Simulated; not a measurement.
# What DFT gives for Cu3TeS3Br

```
CELL_PARAMETERS angstrom
3.76917 2.17613 3.55105
-3.76917 2.17613 3.55105
0.00000 -4.35226 3.55105
ATOMIC_POSITIONS crystal
Te 0.25000 0.25000 0.25000
Br 0.56910 0.56910 0.56910
Cu 0.76840 0.19910 0.76840
Cu 0.76840 0.76840 0.19910
Cu 0.19910 0.76840 0.76840
S 0.97340 0.46410 0.97340
S 0.97340 0.97340 0.46410
S 0.46410 0.97340 0.97340
```

Level: r2SCAN, no spin polarisation; 500 eV; 5×5×5 Γ-centred mesh; fermi-dirac occupations (width 0.1 eV); the program, fixed geometry.

Task: What does the stress say?

Result: The pressure is -3.1 GPa (compression positive), so with the atoms held at these fractions the cell would first shrink. The principal stresses -3.9, -2.8, -2.8 GPa differ, so its shape would change too.

Task: Give the Bader charges.

Result: Bader charges in e: Cu +0.55, Te +1.04, S -0.71, Br -0.55. In the mean Te gives up most and S takes most.

Task: What is the formation energy?

Result: -0.21 eV an atom against the elements' usual phases (free molecules for gases, crystals otherwise, with no correction for O₂ or N₂), so it is bound against them; other compounds may still compete. Relaxing would lower it.

Task: Where is the largest force?

Result: The largest is on Te1: 0.54 eV/Å, components (0.00, 0.00, -0.54). It makes 61° with the line to a nearest neighbour, S6 at 2.45 Å.

Task: Metal or insulator? Give the gap.

Result: The gap is 0.97 eV, indirect (the least direct gap found is 0.99 eV). A semilocal functional usually gives too small a gap.

Origin: a known structure type with other elements, at an estimated volume, so it need not be a known compound. Caveats: no spin-orbit coupling, which can shift this gap by tenths of an eV.

Time and hardware: the run behind this (8 atoms in its input) needed 1.8 min of wall time on one thread (processor not recorded). The program was a development build.
